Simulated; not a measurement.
# Bi started on an O site in spinel ZnAl2O4, 56 atoms, charge −1

The calculation used DFT, PBEsol, PAW, plane waves.

Command:

```sh
dft run in.yaml --threads 8 --pin off --max-ram 118750MiB --runs-dir r --events-out ev --progress --plain --backend cuda --devices 0, --max-vram 170GiB
```

The input less its lattice and atoms:

```yaml
crystal:
  symmetry: { detect: false }
kpoints:
  mp_grid: { grid: [1, 1, 1], shift: [0.25, 0.25, 0.25] }
hamiltonian:
  xc: pbesol
total_charge: -1
scf:
  occupations: { method: fermi_dirac, width: 0.01 }
relax:
  f_tol: 0.03
  max_steps: 80
  escape_saddle: false
  adjacent_minimum: "off"
output:
  forces: true
  eigenvalues: true
  populations: true
  charged_corrections: { epsilon: 8.5 }
```

Start:

```xyz
56
Lattice="8.0908 0.0000 0.0000 0.0000 8.0908 0.0000 0.0000 0.0000 8.0908" Properties=species:S:1:pos:R:3 pbc="T T T"
Zn    7.0663    3.0032    2.9983
Zn    3.0024    7.1035    3.0285
Zn    3.0765    3.0205    7.0833
Zn    1.0016    1.0504    1.0217
Zn    7.0539    7.1082    7.0975
Zn    5.0366    5.0493    1.0086
Zn    5.0678    1.0079    5.0369
Zn    1.0507    5.0493    5.0524
Al    4.0831    8.0752    0.0280
Al    6.0678    2.0209    8.0844
Al    6.0874    8.0869    2.0082
Al    0.0477    4.0356    0.0266
Al    2.0205    6.0755    0.0174
Al    0.0024    8.0814    4.0434
Al    4.0552    4.0516    4.0592
Al    1.9855    2.0414    4.0815
Al    2.0106    4.0746    2.0242
Al    4.0407    2.0283    2.0571
Al    6.0642    6.0899    4.0428
Al    2.0080    0.0032    6.0490
Al    6.0556    4.0541    6.0768
Al    8.0720    6.0856    2.0304
Al    8.0517    2.0123    6.0610
Al    4.0466    6.0705    6.0662
O     4.1588    0.1282    1.9211
O     5.9422    1.9276    1.9132
O     4.1543    1.8901    0.0992
O     5.9388    0.1023    0.1160
O     0.0964    4.1447    1.9315
O     1.9360    5.9206    1.9338
O     0.1042    5.9727    0.1206
O     1.8877    4.1270    0.1002
O     0.1086    0.1305    5.9311
O     1.9219    1.8850    5.9591
O     0.1256    1.9203    4.1731
O     1.8906    0.1121    4.1869
O     2.1161    2.1274    2.1538
O     3.9034    2.1208    3.9154
O     2.1476    3.9086    3.9508
O     4.1390    4.1737    5.9470
O     5.9264    5.9820    5.9298
O     4.1446    5.9805    4.1520
O     5.9749    4.1544    4.1588
O     6.1953    6.1646    2.1432
O     7.9772    7.9952    2.1162
O     7.9933    6.1792    3.9058
O     6.2099    8.0058    3.9182
O     6.1891    2.1449    6.1680
O     7.9694    3.9128    6.1822
O     8.0030    2.1481    7.9917
O     6.2112    3.9326    7.9880
O     2.1485    6.1590    6.1700
O     3.9204    7.9744    6.1814
O     3.9544    6.1903    7.9518
O     2.2090    7.9726    7.9824
Bi    3.9205    3.9241    2.1569
```

Steps:

```json
{"step": "start", "energy less the first (eV)": "0.000", "largest force component (eV/Å)": "19.299"}
{"step": "1", "energy less the first (eV)": "-9.627", "largest force component (eV/Å)": "6.448"}
{"step": "2", "energy less the first (eV)": "-13.145", "largest force component (eV/Å)": "2.963"}
{"step": "3", "energy less the first (eV)": "-15.479", "largest force component (eV/Å)": "1.882"}
{"step": "4", "energy less the first (eV)": "-16.270", "largest force component (eV/Å)": "1.014"}
{"step": "5", "energy less the first (eV)": "-16.539", "largest force component (eV/Å)": "0.352"}
{"step": "6", "energy less the first (eV)": "-16.609", "largest force component (eV/Å)": "0.128"}
{"step": "7", "energy less the first (eV)": "-16.613", "largest force component (eV/Å)": "0.055"}
{"step": "8", "energy less the first (eV)": "-16.614", "largest force component (eV/Å)": "0.032"}
{"step": "9", "energy less the first (eV)": "-16.614", "largest force component (eV/Å)": "0.031"}
{"step": "10", "energy less the first (eV)": "-16.614", "largest force component (eV/Å)": "0.010"}
```

A structure on the way, about -13.14 eV from the start:

```xyz
56
Lattice="8.0908 0.0000 0.0000 0.0000 8.0908 0.0000 0.0000 0.0000 8.0908" Properties=species:S:1:pos:R:3 pbc="T T T"
Zn    7.0464    3.0076    3.0119
Zn    3.0044    7.0794    3.0345
Zn    3.0623    3.0164    7.1057
Zn    1.0034    1.0352    1.0156
Zn    7.0625    7.0979    7.0910
Zn    5.2655    5.2710    0.7833
Zn    5.0638    0.9996    5.0491
Zn    1.0316    5.0529    5.0644
Al    4.0650    8.0774    0.0003
Al    6.0618    2.0283    0.0005
Al    6.0977    8.0854    2.0152
Al    0.0255    4.0349    8.0889
Al    2.0248    6.0736    0.0131
Al    0.0043    8.0859    4.0417
Al    4.0476    4.0435    4.2469
Al    1.9895    2.0317    4.0793
Al    1.8208    4.0640    2.0352
Al    4.0348    1.8255    2.0626
Al    6.0610    6.0785    4.0421
Al    2.0213    0.0037    6.0594
Al    6.0826    4.0538    6.0782
Al    8.0735    6.0940    2.0291
Al    8.0642    2.0222    6.0616
Al    4.0428    6.0929    6.0666
O     4.1676    0.0625    1.9142
O     5.9760    1.8651    1.9061
O     4.1634    1.8499    0.0771
O     5.9488    0.1027    0.1150
O     0.0493    4.1563    1.9177
O     1.8695    5.9619    1.9215
O     0.1067    5.9719    0.1183
O     1.8506    4.1423    0.0784
O     0.1059    0.1224    5.9450
O     1.9161    1.8923    5.9675
O     0.1126    1.9176    4.1691
O     1.8933    0.1036    4.1784
O     2.0779    2.0869    2.1691
O     3.8968    2.0720    3.9712
O     2.0978    3.9003    3.9977
O     4.1543    4.1758    6.0085
O     5.9405    5.9795    5.9416
O     4.1514    6.0035    4.1975
O     5.9959    4.1587    4.2094
O     6.2340    6.2196    2.1463
O     7.9828    7.9930    2.1228
O     7.9903    6.1835    3.9191
O     6.2058    7.9974    3.9247
O     6.1850    2.1357    6.1754
O     7.9797    3.9195    6.1739
O     7.9893    2.1346    7.9830
O     6.2490    3.9262    7.9358
O     2.1381    6.1699    6.1776
O     3.9261    7.9842    6.1697
O     3.9442    6.2315    7.9118
O     2.1751    7.9722    7.9854
Bi    4.0421    4.0437    2.0272
```

End:

```xyz
56
Lattice="8.0908 0.0000 0.0000 0.0000 8.0908 0.0000 0.0000 0.0000 8.0908" Properties=species:S:1:pos:R:3 pbc="T T T"
Zn    6.9387    3.0413    3.0250
Zn    3.0408    6.9393    3.0251
Zn    3.0372    3.0377    7.2160
Zn    0.9895    0.9901    1.0211
Zn    7.1563    7.1566    7.0035
Zn    5.6793    5.6799    0.3784
Zn    5.0576    0.9876    5.0839
Zn    0.9871    5.0582    5.0840
Al    4.0017    8.0812    8.0616
Al    6.0622    1.9776    0.0095
Al    6.0994    8.0757    2.0650
Al    8.0807    4.0022    8.0616
Al    1.9772    6.0626    0.0096
Al    0.0085    0.0090    4.0411
Al    3.9890    3.9896    4.2270
Al    1.9843    1.9848    4.0800
Al    1.8523    4.0013    2.0772
Al    4.0007    1.8528    2.0771
Al    6.0577    6.0582    4.0905
Al    2.0278    0.0105    6.0594
Al    6.1019    4.0022    6.0848
Al    8.0751    6.0999    2.0650
Al    0.0101    2.0283    6.0593
Al    4.0016    6.1024    6.0848
O     4.1497    0.0339    1.9201
O     6.0219    1.7680    1.8927
O     4.1765    1.7799    0.0519
O     5.9530    0.0124    0.1139
O     0.0334    4.1502    1.9200
O     1.7675    6.0223    1.8928
O     0.0120    5.9535    0.1140
O     1.7794    4.1770    0.0519
O     0.1364    0.1369    5.9326
O     1.9082    1.9087    5.9879
O     0.0781    1.9086    4.1595
O     1.9081    0.0786    4.1596
O     2.0705    2.0709    2.1885
O     3.8746    2.0599    4.0099
O     2.0594    3.8751    4.0100
O     4.1500    4.1505    6.0419
O     5.9513    5.9518    6.0636
O     4.1753    6.0261    4.2998
O     6.0256    4.1759    4.2997
O     6.2774    6.2778    2.1875
O     7.9999    8.0004    2.1732
O     7.9695    6.1883    3.9849
O     6.1878    7.9700    3.9849
O     6.1914    2.0841    6.1897
O     8.0044    3.8985    6.1593
O     7.9733    2.0822    7.9704
O     6.2802    3.8747    7.8836
O     2.0836    6.1919    6.1897
O     3.8980    8.0049    6.1592
O     3.8741    6.2806    7.8836
O     2.0817    7.9737    7.9704
Bi    4.3041    4.3047    1.7856
```

Self-consistency was reached.

Time: 6.6 s of wall time on one NVIDIA GB200 with 8 processor threads, on a host shared with other runs; peak host memory 1.8 GiB.

How much energy did the relaxation gain, and which atom moved most?

16.61 eV in 10 steps, from a start with small random displacements; atom 6 (Zn) moved 1.10 Å, the median atom 0.08 Å (drift of the whole cell removed).

The one k point has no symmetry partners, which can distort the end along one axis.
